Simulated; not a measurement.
All numbers below come from DFT PBE, scalar-relativistic, plane waves, PAW. All cells share a 420 eV cutoff and Γ-centred k meshes spaced about 0.3 Å⁻¹ or finer (0.25 for metals, 2π included). No spin polarisation.

All energies are static (0 K, no zero-point motion).

Compare these two cells of Rb3Li2LaSi2, each relaxed at this level.

A.

```yaml
crystal:
  lattice:
    - [6.50911, 0.00000, 0.00000]
    - [0.00000, 6.50911, 0.00000]
    - [0.00000, 0.00000, 8.17933]
  atoms:
    - { symbol: Rb, position: [0.50000, 0.00000, 0.72594] }
    - { symbol: Rb, position: [0.00000, 0.50000, 0.72594] }
    - { symbol: Rb, position: [0.50000, 0.50000, 0.10408] }
    - { symbol: Li, position: [0.50000, 0.00000, 0.32568] }
    - { symbol: Li, position: [0.00000, 0.50000, 0.32568] }
    - { symbol: La, position: [0.00000, 0.00000, 0.12212] }
    - { symbol: Si, position: [0.00000, 0.00000, 0.76880] }
    - { symbol: Si, position: [0.00000, 0.00000, 0.48095] }
```

B.

```yaml
crystal:
  lattice:
    - [7.45712, 0.00000, 0.00000]
    - [0.00000, 3.98716, 0.00000]
    - [-2.49227, 0.00000, 10.52106]
  atoms:
    - { symbol: Rb, position: [0.69348, 0.00000, 0.15607] }
    - { symbol: Rb, position: [0.82442, 0.50000, 0.84347] }
    - { symbol: Rb, position: [0.25855, 0.00000, 0.70983] }
    - { symbol: Li, position: [0.60436, 0.00000, 0.50278] }
    - { symbol: Li, position: [0.87091, 0.50000, 0.46198] }
    - { symbol: La, position: [0.25657, 0.50000, 0.26968] }
    - { symbol: Si, position: [0.18183, 0.00000, 0.06332] }
    - { symbol: Si, position: [0.30989, 0.50000, 0.99287] }
```

Problem. Which would you expect to be lower, and how large is the difference?

Solution. B is lower, by 141 meV/atom. A has space group P4mm (No. 99), 43.3 Å³/atom and no gap on its mesh; B has space group Pm (No. 6), 39.1 Å³/atom and no gap. Counting La, Li or Rb atoms around Si (for each partner element, those within 1.25 times its shortest distance or 1.15 times the sum of covalent radii, where it is the nearest in units of that sum or under 1.3; a plus sign parts groups by distance over the sum of covalent radii; a slash parts the counts of unlike sites), A has Si 1+4/5 and B has Si 2+5/6+1. A holds Si–Si pairs (shortest 2.35 Å); B holds Si–Si chains (shortest 2.41 Å). The denser one is the lower, and pressure would at first widen the difference. Even the lower one lies +0.10 eV/atom against the reference forms of the elements (uncorrected), so neither is stable at this level. Both come from trial cells of a structure search, whose lowest cell (P1, 44.8 Å³/atom) lies 210 meV/atom below the lower of the two.

With atoms moved at random, B came back. A had no clear such test and can be a saddle point. Some candidate types were left out of the draw beforehand, so a known form may be missing.

Run times: 3 of the runs behind this (PBE cell relaxation; inputs of 8 atoms) took 4.3 to 7.3 min of wall time each, on one thread of Intel Xeon at 2.7 GHz. Launch command: `dft run input.yaml --threads 1 --pin off --max-ram 2560MiB --backend cpu --events-out ev --progress --plain --runs-dir out`. The hosts were shared, and the program was a development build.
